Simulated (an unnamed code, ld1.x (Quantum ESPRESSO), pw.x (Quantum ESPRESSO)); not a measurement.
# Equation-of-state test of one PAW potential (tungsten (W))

tungsten (W), PAW, made with ld1.x (Quantum ESPRESSO) 7.5 (PBEsol, scalar-relativistic). Core [Kr] 4d10 4f14, reference 5s2 5p6 5d4 6s1 6p1. Waves: 5s (bound): rcut 1.35, rcutus 1.45 bohr; 6s (bound): rcut 1.35, rcutus 1.45 bohr; 5p (bound): rcut 1.65, rcutus 1.90 bohr; 6p (bound): rcut 1.65, rcutus 1.90 bohr; 5d (bound): rcut 2.20, rcutus 3.00 bohr; 5d channel at 0.35 Ry: rcut 2.20, rcutus 3.00 bohr. Local part: all-electron potential smoothed inside 1.45 bohr (lloc = -1). Core correction: a·sin(br)/r model core inside 1.25 bohr. Augmentation charge: BESSEL, radius 1.05 bohr.

Crystal test: sc W in pw.x 7.5, no spin, 13³ k-points, Fermi–Dirac smearing 0.01 Ry, cutoffs 45/360 Ry. The lattice is a test structure that the element need not adopt, and mesh and smearing are coarse.

pw.x input:

```
&control
  calculation='scf', prefix='x', pseudo_dir='./', outdir='./tmp', tstress=.true., disk_io='none'
/
&system
  ibrav=0, nat=1, ntyp=1, ecutwfc=45, ecutrho=360, nbnd=15,
  occupations='smearing', smearing='fd', degauss=0.01
/
&electrons
  conv_thr=1e-09, mixing_beta=0.4, electron_maxstep=70
/
ATOMIC_SPECIES
W 1.0 W.UPF
CELL_PARAMETERS angstrom
  2.61349004 0.00000000 0.00000000
  0.00000000 2.61349004 0.00000000
  0.00000000 0.00000000 2.61349004
ATOMIC_POSITIONS crystal
W 0.0000 0.0000 0.0000
K_POINTS automatic
13 13 13 0 0 0
```

```bash
pw.x < W.scf.in > W.scf.out
```

Task: How does the run end?

Result: Failed (cdiaghg: S matrix not positive definite). The atomic test gives a lowest overlap eigenvalue of -5.38 in the d channel. The largest radius (3.00 bohr) exceeds half the bond length (2.47 bohr), so the spheres overlap, which is one possible source of error among others. The ghost test of this file was not conclusive. Its overlap operator is not positive definite. Atomic configuration tests: test run stopped at test 1 of 7 (negative rho). The logarithmic derivative shows an extra or strongly shifted pseudo pole above the reference energy (d near 1.06 Ry). The log shows:

```
Message from routine setup:
     using ibrav=0 with symmetry is DISCOURAGED, use correct ibrav instead
     lattice parameter (alat)  =       4.9388  a.u.
     unit-cell volume          =     120.4645 (a.u.)^3
     number of electrons       =        14.00
     number of Kohn-Sham states=           15
     kinetic-energy cutoff     =      45.0000  Ry
     charge density cutoff     =     360.0000  Ry
     scf convergence threshold =      1.0E-09
     Exchange-correlation= SLA  PW   PSX  PSC
     number of k points=    84  Fermi-Dirac smearing, width (Ry)=  0.0100
     iteration #  1     ecut=    45.00 Ry     beta= 0.40
     Error in routine cdiaghg (51):
     S matrix not positive definite
```
